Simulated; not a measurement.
Problem. Write an input for a single-point calculation of ThIn3 with PBE (scalar-relativistic), a cutoff of 420 eV (density cutoff 4 times that), a Γ-centred 4×4×4 mesh and Gaussian smearing of 0.05 eV, without spin polarisation. Forces, stress and eigenvalues are wanted. The structure:
```
CELL_PARAMETERS angstrom
5.0888893070 0.0000000000 0.0000000000
0.0000000000 5.0888893070 0.0000000000
0.0000000000 0.0000000000 5.0888893070
ATOMIC_POSITIONS crystal
Th 0.0000000000 0.0000000000 0.0000000000
In 0.0000000000 0.5000000000 0.5000000000
In 0.5000000000 0.5000000000 0.0000000000
In 0.5000000000 0.0000000000 0.5000000000
```

Solution. 
```yaml
crystal:
  lattice:
    - [5.088889307, 0.0, 0.0]
    - [0.0, 5.088889307, 0.0]
    - [0.0, 0.0, 5.088889307]
  atoms:
    - { symbol: Th, position: [0.0, 0.0, 0.0] }
    - { symbol: In, position: [0.0, 0.5, 0.5] }
    - { symbol: In, position: [0.5, 0.5, 0.0] }
    - { symbol: In, position: [0.5, 0.0, 0.5] }
basis:
  ecutwfc: 420
  ecutrho_ratio: 4
kpoints:
  mp_grid: { grid: [4, 4, 4] }
hamiltonian:
  xc: pbe
scf:
  occupations: { method: gaussian, width: 0.05 }
output:
  forces: true
  stress: true
  eigenvalues: true
```

Launched as:
```sh
dft run input.yaml --threads 4 --pin off --max-ram 8192MiB --backend cpu --events-out ev --progress --plain --runs-dir out
```

Run as written, it has 51 valence electrons, 2553 plane waves at Γ, 48 symmetry operations and 10 irreducible k-points; it took 7 SCF iterations in all. Run time: 0.8 s on 4 threads of Intel(R) Xeon(R) 6975P-C (Granite Rapids), with other jobs on the host, peak memory 0.48 GiB.

The start was a prototype's sites filled with these elements; the Crystallography Open Database holds the compound in this structure.
